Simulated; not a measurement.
Level of theory: DFT PBE, scalar-relativistic, plane waves, PAW. Settings: cutoff 420 eV, Γ-centred meshes spaced at most about 0.3 Å⁻¹, and about 0.25 Å⁻¹ or finer for metals (2π included), Gaussian smearing. No spin polarisation in the final relaxations.

Temperature and zero-point effects are left out.

Compare these two cells of GeSbTe3, each relaxed at this level.

A.

```yaml
crystal:
  lattice:
    - [5.38851, 0.00000, 0.00000]
    - [0.00000, 5.38851, 0.00000]
    - [0.00000, 0.00000, 5.38851]
  atoms:
    - { symbol: Ge, position: [0.50000, 0.50000, 0.50000] }
    - { symbol: Sb, position: [0.00000, 0.00000, 0.00000] }
    - { symbol: Te, position: [0.00000, 0.50000, 0.50000] }
    - { symbol: Te, position: [0.50000, 0.00000, 0.50000] }
    - { symbol: Te, position: [0.50000, 0.50000, 0.00000] }
```

B.

```yaml
crystal:
  lattice:
    - [4.18471, 0.00000, 0.00000]
    - [0.00000, 4.18471, 0.00000]
    - [0.00000, 0.00000, 9.20161]
  atoms:
    - { symbol: Ge, position: [0.00000, 0.00000, 0.00000] }
    - { symbol: Sb, position: [0.50000, 0.50000, 0.50000] }
    - { symbol: Te, position: [0.50000, 0.50000, 0.16245] }
    - { symbol: Te, position: [0.50000, 0.50000, 0.83755] }
    - { symbol: Te, position: [0.00000, 0.00000, 0.50000] }
```

Question: Which would you expect to be lower, and how large is the difference?

Answer: B is lower, by 0.31 eV/atom. A has the cubic perovskite type, space group Pm-3m (No. 221), 31.3 Å³/atom and no gap on its mesh; B has space group P4/mmm (No. 123), 32.2 Å³/atom and no gap. Counting all near atoms (for each partner element, those within 1.25 times its shortest distance or 1.15 times the sum of covalent radii, where it is the nearest in units of that sum or under 1.3; a plus sign parts groups by distance over the sum of covalent radii; the shortest distance is added where it exceeds 1.18 times the sum of covalent radii; a slash parts the counts of unlike sites), A has Ge 6, Sb 12 from 3.8 Å, Te 2 and B has Ge 8 from 3.3 Å, Sb 6, Te 4/2+4. B holds Te–Te pairs (shortest 2.99 Å); in A the shortest Te–Te distance is 3.81 Å. Even the lower one lies +0.17 eV/atom against the reference forms of the elements (uncorrected), so neither is stable at this level. Both come from invented guesses.

These runs have no spin–orbit coupling, which can matter for Sb and Te. In Pm-3m, P4/mmm an odd number of electrons in the primitive cell allows no gap without spin; a larger cell or a magnetic state could open one. A magnetic state wasn't ruled out in cells without spin, among them Pm-3m, P4/mmm. Cells relaxed within their symmetry can be saddle points.

Of two of the runs behind this (PBE cell relaxation; inputs of 5 atoms), the shorter took 69 s of wall time and the longer 3.1 min, on one thread of Intel Xeon at 2.7 GHz. Launch command: `dft run input.yaml --threads 1 --pin off --max-ram 2560MiB --backend cpu --events-out ev --progress --plain --runs-dir out`. The hosts were shared with other jobs. The program was a development build.
